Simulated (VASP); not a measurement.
# WSe2: single point with PBE

The system is WSe2, a slab with vacuum.

```
Se W
1.0
     3.28701    0.00000    0.00000
     1.64350    2.84663    0.00000
     0.00000    0.00000   26.18384
Se W
4 2
Direct
  0.00000 0.00000 0.31359
  0.00000 0.00000 0.44230
  0.66667 0.66667 0.55813
  0.66667 0.66667 0.68687
  0.33333 0.33333 0.37801
  0.00000 0.00000 0.62249
```

The cell was built by a generator and needn't be a form met in nature.

```json
{"Program": "VASP 6.6.1", "Task": "single point", "Functional": "PBE", "Potentials or basis": "VASP PAW PBE potentials, release 64 (Se, W_sv)", "Cutoff": "520 eV", "k mesh": "6 × 6 × 1", "Occupations": "gaussian, width 0.05 eV", "Spin": "no spin polarisation", "Dipole correction": "yes", "Further INCAR settings": "ALGO = Normal; EDIFF = 1e-07; NBANDS = 35"}
```

The largest force is 0.128 eV/Å, the band gap on the k mesh is 1.30 eV, indirect (least direct gap 1.59 eV) and the ionisation potential of the upper face is 4.87 eV.

Forces on the atoms (eV/Å):
```
Se   0.000  0.000 -0.128
Se   0.000  0.000 -0.017
Se   0.000  0.000  0.017
Se   0.000  0.000  0.128
W    0.000  0.000 -0.079
W    0.000  0.000  0.078
```

Levels at points of the mesh, in eV from the valence-band top:
```
           k point  band 22  band 23  band 24  band 25  band 26  band 27  band 28  band 29  band 30  band 31
(0.00, 0.00, 0.00)    -1.37    -1.30    -1.30    -0.76     0.00     2.74     2.74     2.84     2.84     2.94
(0.50, 0.00, 0.00)    -2.21    -1.24    -1.14    -1.13    -0.97     2.28     2.34     2.53     2.70     3.38
```

It took 54 s on 1 thread of Intel(R) Xeon(R) 6975P-C (Granite Rapids), with other jobs on the host, peak memory 0.34 GiB.

Caveat: spin-orbit coupling is left out, which moves the levels of the heavy elements. As with any semilocal functional, this PBE gap is likely too small.
